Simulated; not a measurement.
The calculation used DFT PBE, scalar-relativistic, plane waves, PAW. All cells share a 420 eV cutoff and Γ-centred k meshes spaced at most about 0.3 Å⁻¹ (about 0.25 or finer for metals, 2π included). No spin polarisation.

Each guess is relaxed in cell and atoms at zero pressure, on a coarse mesh first where it starts far from rest and then on a converged one. The steps can't lower the symmetry of the start, but it can rise. Energies are static (0 K, no zero-point motion).

Two unrelaxed guesses for MoW:

A.

```
CELL_PARAMETERS angstrom
3.28096 0.00000 0.00000
0.00000 3.28096 0.00000
0.00000 0.00000 3.28096
ATOMIC_POSITIONS crystal
Mo 0.50000 0.50000 0.50000
W 0.00000 0.00000 0.00000
```

B.

```
CELL_PARAMETERS angstrom
1.46150 0.84380 4.77324
-1.46150 0.84380 4.77324
0.00000 -1.68760 4.77324
ATOMIC_POSITIONS crystal
Mo 0.50000 0.50000 0.50000
W 0.00000 0.00000 0.00000
```

Question: Do they relax into the same structure? If not, which is lower?

Answer: No. A ends lower, by 0.40 eV/atom. A: Pm-3m at 17.7 Å³/atom → Pm-3m (caesium chloride type) at 16.0 Å³/atom; B: R-3m at 17.7 Å³/atom → R-3m (CuPt (L1_1) type) at 16.4 Å³/atom. Counting all near atoms (those within 1.25 times the shortest distance at each site; a plus sign parts nearer from farther groups), the end of A has Mo 8+6, W 8+6 and the end of B has Mo 6+6, W 6+6. End of A. Conventional cell: a = 3.172 Å. Mo is surrounded by 8 W at 2.75 Å and 6 Mo at 3.17 Å; around W lie 8 Mo at 2.75 Å and 6 W at 3.17 Å. End of B. Conventional cell: a = 3.002 Å, c = 12.610 Å. Mo has 6 W at 2.72 Å and 6 Mo at 3.00 Å; W is surrounded by 6 Mo at 2.72 Å and 6 W at 3.00 Å.

Cells without such a test can be saddle points. Shaken at random and relaxed again, the end of A came back. Spin–orbit coupling, which can matter for W, is left out.
